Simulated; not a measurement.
From formation energies to a reaction energy: GaB5As6

All numbers below come from DFT PBE, scalar-relativistic, plane waves, PAW. All cells share a 420 eV cutoff and Γ-centred k meshes spaced at most about 0.3 Å⁻¹ (2π included). No spin polarisation.

Formation energies are uncorrected and refer to the elements' standard structures at the same level.

Temperature and zero-point effects are left out. The reference form of As is held partly by dispersion forces, which this level lacks.

A trial structure of GaB5As6 (reached from: Ga and B ordered on zinc blende sites; relaxed: space group P-4m2 (No. 115), a = 3.487 Å, c = 15.098 Å) has a formation energy of 0.016 eV/atom. At its composition the lowest mixture among the elements and 4 reference phases computed alike (others may be missing) consists of these:

```json
{"phase": "As (solid)", "source": "element", "ΔE_f (eV/atom)": "-0.001"}
{"phase": "B6As (R-3m)", "source": "Materials Project", "ΔE_f (eV/atom)": "-0.174"}
{"phase": "GaAs (F-43m)", "source": "COD", "ΔE_f (eV/atom)": "-0.352"}
```

The lowest database cell of As (-0.001) lies slightly below the reference, hence the non-zero entry.

Q: Write the balanced decomposition and find its energy per atom, per formula unit and per mole of formula units.

A: Balancing Ga, B and As gives 6 GaB5As6 → 25 As + 5 B6As + 6 GaAs. The left side holds 72 atoms, and the products take 25/72 (As), 35/72 (B6As) and 12/72 (GaAs) of them. The mixture therefore lies at 25/72 × (-0.001) + 35/72 × (-0.174) + 12/72 × (-0.352) = -0.144 eV/atom. The reaction energy is -0.144 − (0.016) = -0.160 eV/atom. Times 12 atoms that is -1.920 eV per GaB5As6, and times 96.485 it is -185 kJ per mole of GaB5As6. Decomposition is downhill, so the trial structure is unstable against this mixture.
